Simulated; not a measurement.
What a trial cell of Ca2PbSe3 relaxes into

Computed with DFT PBE, scalar-relativistic, plane waves, PAW. Cutoff 420 eV, Γ-centred k mesh, Gaussian smearing, no spin polarisation in the final step.

The start puts Ca2PbSe3 on the sites of a reported ScCo3B2 cell (P6/mmm, No. 191), with Pb in place of Sc, Ca in place of B, Se in place of Co, at a guessed volume.

```xyz
6
Lattice="6.7576 0.0000 0.0000 -3.3788 5.8522 0.0000 0.0000 0.0000 4.1148" Properties=species:S:1:pos:R:3 pbc="T T T"
Ca    0.0000    3.9015    0.0000
Ca    3.3788    1.9507    0.0000
Pb    0.0000    0.0000    0.0000
Se    3.3788    0.0000    2.0574
Se    1.6894    2.9261    2.0574
Se   -1.6894    2.9261    2.0574
```

Cell and atoms relax at zero pressure; the relaxation can't lower the symmetry of the start.

The zero of energy is the elements' standard structures at the same level; no fitted shifts are applied.

Question: Which crystal results?

Answer: It keeps P6/mmm (No. 191). Conventional cell: a = 7.411 Å, c = 3.864 Å. Ca has 6 Se at 2.88 Å; Pb is coordinated by 2 Pb at 3.86 Å, 12 Se at 4.18 Å and 6 Ca at 4.28 Å; Se has 4 Ca at 2.88 Å.

```xyz
6
Lattice="7.4106 0.0000 0.0000 -3.7053 6.4178 0.0000 0.0000 0.0000 3.8643" Properties=species:S:1:pos:R:3 pbc="T T T"
Ca    0.0000    4.2785    0.0000
Ca    3.7053    2.1393    0.0000
Pb    0.0000    0.0000    0.0000
Se    3.7053    0.0000    1.9321
Se    1.8527    3.2089    1.9321
Se   -1.8527    3.2089    1.9321
```

Question: What are its volume, energy, density and gap?

Answer: The volume per atom is 30.63 Å³. The density is 4.74 g/cm³. The energy over the elements is -0.96 eV/atom and the gap on the 6×6×10 mesh is 0 eV (a metal).

The final run used a 6×6×10 mesh on its 6-atom cell and 0.10 eV smearing. The k mesh leaves about 4 meV/atom of noise in metals. Spin–orbit coupling is left out. A structure relaxed within its symmetry needn't be a true minimum.

Cost: 3 runs of about 3.2 core-minutes in all, on Arm Neoverse V2 (shared hosts).